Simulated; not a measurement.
Level of theory: DFT PBE, scalar-relativistic, plane waves, PAW. Cutoff 420 eV, Γ-centred meshes of about 0.25 Å⁻¹ or finer for metals and 0.3 Å⁻¹ for insulators (2π included), Gaussian smearing. No spin polarisation.

These are static total energies at zero pressure.

Two relaxed structures of Al2SiF2:

1. Space group R-3m (No. 166), trigonal, a = 2.961 Å, c = 29.191 Å. Al is surrounded by 3 F at 2.10 Å and 3 Si at 2.61 Å; around Si lie 6 Al at 2.61 Å and 6 Si at 2.96 Å; F has 3 Al at 2.10 Å.

2. Space group P-3m1 (No. 164), trigonal, a = 2.961 Å, c = 9.650 Å. Around Al lie 3 F at 2.10 Å and 3 Si at 2.61 Å; Si is surrounded by 6 Al at 2.61 Å and 6 Si at 2.96 Å; F has 3 Al at 2.10 Å.

Question: Which form is favoured at zero pressure, and by what margin per atom?

Answer: They are level within the accuracy (under 1 meV/atom apart). Cell 1 has space group R-3m (No. 166), 14.8 Å³/atom and no gap on its mesh; cell 2 has space group P-3m1 (No. 164), 14.7 Å³/atom and no gap. Both come from trial cells of a structure search, whose lowest cell (C2/m, 15.9 Å³/atom) lies 201 meV/atom below the lower of the two.

The k mesh leaves some 4 meV/atom of noise in the energy of each metallic cell. No dispersion correction is applied, so the spacing and binding between layers, chains or molecules are poorly described (R-3m, P-3m1), and this can change margins and order among such cells. Trial moments fell under 0.15 μB along the way in R-3m and P-3m1; another start might hold them. Cells relaxed within their symmetry can be saddle points. Some candidate types were left out of the draw beforehand, so a known form may be missing.

Wall-clock times with 5 atoms in the input, where recorded: PBE single point (4 runs), 11 to 19 s each on one thread; PBE cell relaxation (3 runs), 37 s to 7.2 min each on 1 to 4 threads. They ran on Intel Xeon at 2.5 GHz (Skylake/Cascade Lake). Launch command of the longest: `dft run input.yaml --threads 1 --pin off --max-ram 2560MiB --backend cpu --events-out ev --progress --plain --runs-dir out`. Each time covers all that its run computed. The hosts were shared with other jobs. The program was a development build.
